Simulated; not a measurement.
Computed with an electronic-structure code, DFT PBE, scalar-relativistic, plane waves, PAW. Settings: cutoff 420 eV, Γ-centred meshes spaced at most about 0.3 Å⁻¹, and about 0.25 Å⁻¹ or finer for metals (2π included), Gaussian smearing. No spin polarisation.

These are static total energies at zero pressure.

Question: Order these relaxed structures of Sr4LiS2 by energy, lowest first, with the energy over the lowest of them.
A. Space group P3m1 (No. 156), trigonal, a = 4.304 Å, c = 17.760 Å. Around Li lie 4 Sr at 3.57–3.75 Å and 6 Li at 4.30 Å; Sr on its first site has 3 Li at 3.75 Å and 9 Sr at 4.30–4.55 Å; Sr on its second site is surrounded by 4 S at 2.78–2.93 Å, 9 Sr at 4.21–4.30 Å and 3 Sr at 4.85 Å; S on its first site has 6 Sr at 2.93–3.10 Å; 3 more sites not described.
B. Space group R3m (No. 160), trigonal, a = 4.232 Å, c = 48.845 Å. Li is surrounded by 6 Sr at 3.65–3.74 Å and 6 Li at 4.23 Å; Sr on its first site has 3 Li at 3.65 Å and 9 Sr at 4.23–4.40 Å; Sr on its second site is surrounded by 6 S at 3.02 Å and 12 Sr at 4.23–4.30 Å; around S on its first site lie 6 Sr at 3.01–3.02 Å; 3 more sites not described.

Answer: B (0 meV/atom), A (181 meV/atom). Counting Li or Sr atoms around S (for each partner element, those within 1.25 times its shortest distance or 1.15 times the sum of covalent radii, where it is the nearest in units of that sum or under 1.3; a slash parts the counts of unlike sites): B has S 6; A has S 4/6. Origin: A, invented; B, invented, then shaken at random and relaxed again.

In R3m, P3m1 an odd number of electrons in the primitive cell allows no gap without spin; a larger cell or a magnetic state could open one. A magnetic state wasn't ruled out in cells without spin, among them R3m, P3m1. Cells relaxed within their symmetry can be saddle points. Some candidate types were left out of the draw beforehand, so a known form may be missing.
